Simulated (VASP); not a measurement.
# GePt2 (R-3m) in VASP: notebook, part 2 of 2

VASP 6.6.1. The steps go on from the part before.

### Step 4. Relaxation of cell and atoms, PBE

This run uses another cell than the first one, of 17.03 Å³/atom, 1.079 times its volume.

INCAR

```
SYSTEM = GePt2
ALGO     = Normal         ! electronic algorithm
EDIFF    = 1E-6           ! SCF threshold, eV
EDIFFG   = -0.01          ! ionic threshold
ENCUT    = 600            ! plane-wave cutoff, eV
GGA      = PE             ! functional
IBRION   = 2              ! ionic algorithm
ISIF     = 3              ! what is computed and relaxed
ISMEAR   = 0              ! smearing method
LASPH    = .TRUE.         ! aspherical terms in the spheres
LCHARG   = .FALSE.        ! write CHGCAR
LREAL    = .FALSE.        ! projectors in reciprocal space
LWAVE    = .FALSE.        ! write WAVECAR
NELM     = 100            ! most SCF steps
NSW      = 100            ! ionic steps
PREC     = Accurate       ! precision mode
SIGMA    = 0.1            ! smearing width, eV
```

KPOINTS

```
k-points
0
G
  12 12 12
  0 0 0
```

POSCAR

```
GePt2
1.0
    0.0000000000      2.9450201731      2.9450201731
    2.9450201731      0.0000000000      2.9450201731
    2.9450201731      2.9450201731      0.0000000000
Ge Pt
1 2
Direct
    0.0000000000      0.0000000000      0.0000000000
    0.2500000000      0.2500000000      0.2500000000
    0.7500000000      0.7500000000      0.7500000000
```

Potentials or basis: VASP PAW PBE potentials, release 64 (Ge_d, Pt).

Run with:

```
$ cat potpaw_PBE.64/Ge_d/POTCAR potpaw_PBE.64/Pt/POTCAR > POTCAR
$ mpirun -np 1 vasp_std > vasp.out
```

OUTCAR:

```text
SYSTEM = GePt2
   EDIFF = 1E-6
   EDIFFG = -0.01
   ENCUT = 600
   GGA = PE
   IBRION = 2
   ISIF = 3
   ISMEAR = 0
   LASPH = .TRUE.
   LREAL = .FALSE.
   NELM = 100
   NSW = 100
   PREC = Accurate

 ion  position               nearest neighbor table
   1  0.000  0.000  0.000-   2 2.55   3 2.55   3 2.55   3 2.55   3 2.55   2 2.55   2 2.55   2 2.55

   2  0.250  0.250  0.250-   1 2.55   1 2.55   1 2.55   1 2.55   3 2.95   3 2.95   3 2.95   3 2.95
                             3 2.95   3 2.95
   3  0.750  0.750  0.750-   1 2.55   1 2.55   1 2.55   1 2.55   2 2.95   2 2.95   2 2.95   2 2.95
                             2 2.95   2 2.95

  LATTYP: Found a face centered cubic cell.
 ALAT       =     5.8900403462

  Lattice vectors:

 A1 = (   0.0000000000,   2.9450201731,   2.9450201731)
 A2 = (   2.9450201731,   0.0000000000,   2.9450201731)
 A3 = (   2.9450201731,   2.9450201731,   0.0000000000)

Analysis of symmetry for initial positions (statically):
=====================================================================
 Subroutine PRICEL returns:
 Original cell was already a primitive cell.

 Routine SETGRP: Setting up the symmetry group for a
 face centered cubic supercell.

 Subroutine GETGRP returns: Found 48 space group operations
 (whereof 48 operations were pure point group operations)
 out of a pool of 48 trial point group operations.

The static configuration has the point symmetry O_h .

Analysis of symmetry for dynamics (positions and initial velocities):
=====================================================================
 Subroutine PRICEL returns:
 Original cell was already a primitive cell.

 Routine SETGRP: Setting up the symmetry group for a
 face centered cubic supercell.

 Subroutine GETGRP returns: Found 48 space group operations
 (whereof 48 operations were pure point group operations)
 out of a pool of 48 trial point group operations.

[... 130 lines left out ...]
   IVDW    =     0    specifies the selected vdW correction
   LEPSILON=     F    determine dielectric tensor
   LRPA    =     F    only Hartree local field effects (RPA)
 conjugate gradient relaxation of ions
 non-spin polarized calculation
 Gauss-broadening in eV      SIGMA  =   0.10
  energy-cutoff  :      600.00
  volume of cell :       51.09
 maximum number of plane-waves:      1731
 NGX is ok and might be reduce to    36
   NGX = 17   NGY = 17   NGZ = 17

--------------------------------------- Ionic step        1  -------------------------------------------

 number of electron      34.0000003 magnetization

 Free energy of the ion-electron system (eV)
  ---------------------------------------------------
  ext. energy  EPLUGINS =         0.00000000
  ---------------------------------------------------
  free energy    TOTEN  =       -17.79456696 eV

  energy without entropy =      -17.78398799  energy(sigma->0) =      -17.78927747

------------------------ aborting loop because EDIFF is reached ----------------------------------------

  FORCE on cell =-STRESS in cart. coord.  units (eV):
  Direction    XX          YY          ZZ          XY          YZ          ZX
  --------------------------------------------------------------------------------------
  -------------------------------------------------------------------------------------
  Total       -0.0642230     -0.0642230     -0.0642230     -0.0000000      0.0000000     -0.0000000
  in kB       -2.0142180     -2.0142180     -2.0142180     -0.0000000      0.0000000     -0.0000000
  external PRESSURE =      -2.0142180 kB  Pullay stress =       0.0000000 kB
[... 61 lines left out ...]
--------------------------------------- Ionic step        3  -------------------------------------------

 number of electron      34.0000004 magnetization

 Free energy of the ion-electron system (eV)
  ---------------------------------------------------
  ext. energy  EPLUGINS =         0.00000000
  ---------------------------------------------------
  free energy    TOTEN  =       -17.79459127 eV

  energy without entropy =      -17.78400648  energy(sigma->0) =      -17.78929887

 E-fermi :   9.2153     XC(G=0): -12.2475

 val. band max:        9.1898483244   @ k =  -0.2500   0.4167   0.1667
 cond. band min:       9.2270043201   @ k =  -0.3333   0.4167   0.1667
 fundamental gap:      0.0371559957
 Fermi energy:         9.2153040152

 k-point     1 :       0.0000    0.0000    0.0000
  band No.  band energies     occupation
      1     -16.0561      2.00000
      2     -16.0561      2.00000
      3     -16.0561      2.00000
      4     -16.0270      2.00000
      5     -16.0270      2.00000
      6      -3.1515      2.00000
[... 565 lines left out ...]
     20      13.2016      0.00000
     21      15.8106      0.00000

 [... further k-points ...]

------------------------ aborting loop because EDIFF is reached ----------------------------------------

  FORCE on cell =-STRESS in cart. coord.  units (eV):
  Direction    XX          YY          ZZ          XY          YZ          ZX
  --------------------------------------------------------------------------------------
  -------------------------------------------------------------------------------------
  Total        0.0081901      0.0081901      0.0081901     -0.0000000      0.0000000      0.0000000
  in kB        0.2570929      0.2570929      0.2570929     -0.0000000      0.0000000      0.0000000
  external PRESSURE =       0.2570929 kB  Pullay stress =       0.0000000 kB
[... 18 lines left out ...]
  FREE ENERGIE OF THE ION-ELECTRON SYSTEM (eV)
  ---------------------------------------------------
  free  energy   TOTEN  =       -17.7945912667 eV

  energy  without entropy=      -17.7840064822  energy(sigma->0) =      -17.78929887

 reached required accuracy - stopping structural energy minimisation
```

It took 2.2 min on 1 thread of Intel Xeon Platinum 8488C (Sapphire Rapids), shared host; peak memory 0.27 GiB.

Results:

| Quantity | Value |
| --- | --- |
| Free energy | -17.7946 eV |
| Relaxed volume | 17.01 Å³/atom |
| Relaxed cell | a = 4.164 Å, b = 4.164 Å, c = 4.164 Å, α = 60.00°, β = 60.00°, γ = 60.00° |
| Space group after relaxing (to 0.05 Å) | Fm-3m (No. 225) |
| Energy gained by relaxing | 0.0 meV/atom |
| Ionic steps | 3 |
| Pressure after relaxing | 0.0 GPa |
| Band gap on the k mesh | none (metal or under the smearing width) |

Final structure:
```
CELL_PARAMETERS angstrom
0.00000 2.94415 2.94415
2.94415 0.00000 2.94415
2.94415 2.94415 0.00000
ATOMIC_POSITIONS crystal
Ge 0.00000 0.00000 0.00000
Pt 0.25000 0.25000 0.25000
Pt 0.75000 0.75000 0.75000
```

### Step 5. Overview

| task | cell | k mesh | cutoff (eV) | mesh quality | gap on the mesh (eV) | pressure (GPa) |
| --- | --- | --- | --- | --- | --- | --- |
| single point | R-3m, 15.78 Å³/atom | 6 × 6 × 6 | 520 | coarse | none | 42.5 |
| single point | Fm-3m, 17.0 Å³/atom | 12 × 12 × 12 | 520 | not flagged | none | 0.0 |
| relaxation of cell and atoms | relaxed | 12 × 12 × 12 | 600 | not flagged | none | 0.0 |

Alike in all rows: level PBE; potentials or basis VASP PAW PBE potentials, release 64 (Ge_d, Pt); no spin polarisation; smearing gaussian 0.1 eV.

Caveats: some runs use coarse meshes; the pressure on the cell as given is tens of GPa (some runs); forces of over 1 eV/Å show positions far from the minimum, so gaps and moduli don't describe the material at rest (some runs).

Total energies depend on the potentials used, so only differences within one code and one set of settings carry meaning.
